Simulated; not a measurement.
An input:

```yaml
crystal:
  lattice:
    - [0.0, 3.543779368, 3.543779368]
    - [3.543779368, 0.0, 3.543779368]
    - [3.543779368, 3.543779368, 0.0]
  atoms:
    - { symbol: "Y", position: [0.125, 0.125, 0.125] }
    - { symbol: "Y", position: [0.875, 0.875, 0.875] }
hamiltonian:
  xc: pbesol
  pseudopotentials:
    kind: paw
    paw:
      "Y": "pseudopotentials/Y.paw"
basis:
  ecutwfc: 420
  fft_grid_basis: typed
kpoints:
  mp_grid: { grid: [9, 9, 9], shift: [0, 0, 0] }
magnetization:
  spin_polarized: false
scf:
  occupations: { method: fermi_dirac, width: 0.1 }
  lower_state_search: "off"
output:
  stress: true
  write_density: true
  write_potential: true
  elf: true
  volumetric_format: npy
```

Terminal output

```
Warning: the record states the generating functional pbe (its physics header spells it `PBE`), which answers neither for hamiltonian.xc's functional nor for the pbesol family's — results may be inconsistent (PPs are generated against a specific XC)
Engine: dft, aarch64-unknown-linux-gnu
Pseudopotentials: kind: paw
Pseudopotential: Y, paw, valence charge 11, recommended cutoff 420 eV (normal) 
Functional definition: PBEsol
  exchange = pbesol_x
  correlation = pbesol_c
Crystal: 2 atoms, lattice volume = 89.008 Å³
Basis set: ecut = 420 eV, 1807 PW (Γ)
Bands: 15, of which v1, the nominal top of the filled ones, is band 11 counted from 1 (10 counted from 0)
Symmetry: 48 space group operations
Space group: Fd-3m (ITA 227), of the structure as read, at distance tolerance 4.5e-5 Å
k-points: 35 of 729
Non-local potential: Y, projectors of the file, l = 0: 3, l = 1: 2, l = 2: 2, l = 3: 1
PAW form: soft (Blöchl's): semilocal exchange-correlation on the pseudo side does not see the compensation charge
PAW frozen core: Y, regenerated for the run's functional, and the local potential with it (the file was generated under x = pbe(κ = 0.804, μ = 0.2195149727645171), c = pbe(β = 0.06672455060314922))
PAW one-centre angular grid: Y, 590 points (default); XC on 64 Gauss nodes
Initial density: superposition of atomic densities (neutral atoms: chi_scale 0, normalization atom), corrected by the library's trained network
Initial wavefunctions: pseudopotential atomic-orbital guess
Functional: x = pbesol(κ = 0.804, μ = 0.12345679012345678), c = pbesol(β = 0.046)
SCF iter   1: F=—  HF=-7586.164875 eV  |F-HF|=—  |Δ(HF+E_count)|=         —  Δρ=3.84e-3  dr2=1.83e-2  ethr=1.77e-3  ⟨swp⟩=5.0  Hψ=5520  notcnv=0
automatic band count: the SCF goes on with 19 bands, as 15 were too few: the levels above may hold too much charge
SCF iter   2: F=—  HF=-7586.163017 eV  |F-HF|=—  |Δ(HF+E_count)|=   1.86e-3  Δρ=2.26e-3  dr2=7.29e-3  ethr=8.31e-5  ⟨swp⟩=1.1  Hψ=962  notcnv=0
SCF iter   3: F=—  HF=-7586.162386 eV  |F-HF|=—  |Δ(HF+E_count)|=   6.32e-4  Δρ=4.02e-4  dr2=3.20e-4  ethr=3.31e-5  ⟨swp⟩=2.0  Hψ=764  notcnv=0
SCF iter   4: F=—  HF=-7586.162359 eV  |F-HF|=—  |Δ(HF+E_count)|=   2.66e-5  Δρ=1.44e-4  dr2=2.06e-5  ethr=1.45e-6  ⟨swp⟩=2.0  Hψ=742  notcnv=0
SCF iter   5: F=—  HF=-7586.162366 eV  |F-HF|=—  |Δ(HF+E_count)|=   6.59e-6  Δρ=3.25e-5  dr2=9.61e-7  ethr=9.36e-8  ⟨swp⟩=1.3  Hψ=677  notcnv=0
SCF iter   6: F=-7586.162366 eV  HF=-7586.162366 eV  |F-HF|=1.42e-9  |Δ(HF+E_count)|=   5.06e-7  Δρ=3.02e-6  dr2=6.56e-9  ethr=4.55e-10  ⟨swp⟩=9.3  Hψ=4250  notcnv=0
SCF 1 converged in 6 iterations: F = -7586.162366 eV  dr2 = 6.56e-9
SCF converged after 6 iterations
Free energy (F): -7586.162366 eV
Harris-Foulkes:  -7586.162366 eV  (|F-HF|=1.42e-9)
Internal energy: -7586.012965 eV  (E = F + TS)
E sigma→0 (E₀):  -7586.087665 eV
Entropy (-TS):   -0.149401 eV (-74.701 meV/atom)
Fermi energy:    5.860965 eV
--- Per-component energies (eV) ---
  E_band       = -326.295545
  E_kinetic    = 609.138049
  E_local      = -1639.640222  (includes V_loc(G=0)·N_el)
  E_nonlocal   = 105.731169
  E_hartree    = 550.320209
  E_xc         = -340.254770
  E_vxc        = -392.278822  (∫ρ·V_xc dr)
  E_paw        = -5547.351257  (= ΣΔE_a)
  E_vpaw       = -109.888669  (= ΣTr[D̂ρ^β])
  E_aug_tail   = 0.000005  (compensation charges beyond the density's cutoff)
  E_ewald      = -1324.253694
  E_core_change = 0.297546  (= ΣΔE_core)
  E_smearing   = -0.149401  (= −TS)
  E_closure    = 0.000000  (closes the sum)
  Σ components = -7586.162366   (vs F -7586.162366, Δ=0.00e0)
--- Stress (GPa, compression-positive) ---
       -1.066123       0.000000       0.000000
        0.000000      -1.066123       0.000000
        0.000000       0.000000      -1.066123
  P = ⅓ Tr σ = -1.0661 GPa (-10.661 kbar)
--- Band table (eV; the first three rows and the last of 35) ---
  k-point 0: bands = ["-37.3358", "-37.0738", "-17.5528", "-17.5528", "-17.5528", "-16.9779", "-16.9779", "-16.9779", "2.2507", "5.8530", "5.8530", "6.2917", "6.2917", "6.2917", "7.8232", "7.8232", "7.8232", "10.7816", "10.7816"]
  k-point 1: bands = ["-37.3300", "-37.0798", "-17.5611", "-17.5611", "-17.5520", "-16.9799", "-16.9691", "-16.9691", "2.3908", "5.7627", "5.7627", "6.2719", "6.4510", "6.4510", "7.5281", "7.8071", "7.8071", "10.7425", "10.7425"]
  k-point 2: bands = ["-37.3139", "-37.0964", "-17.5812", "-17.5812", "-17.5503", "-16.9844", "-16.9478", "-16.9478", "2.7909", "5.6856", "5.6856", "6.2460", "6.6318", "6.6318", "6.8415", "7.8686", "7.8686", "10.6078", "10.6078"]
  k-point 34: bands = ["-37.2233", "-37.1885", "-17.6902", "-17.6745", "-17.3224", "-17.2170", "-16.8519", "-16.8379", "4.8888", "5.0147", "5.3568", "5.8835", "6.6663", "6.8909", "6.9889", "7.4327", "9.1320", "9.3585", "10.1931"]
```

The PBEsol equation of state behind this (2 atoms in its input) needed 2.2 s of wall time on 2 threads of Arm Neoverse V2. The host was shared, and the program was a development build.
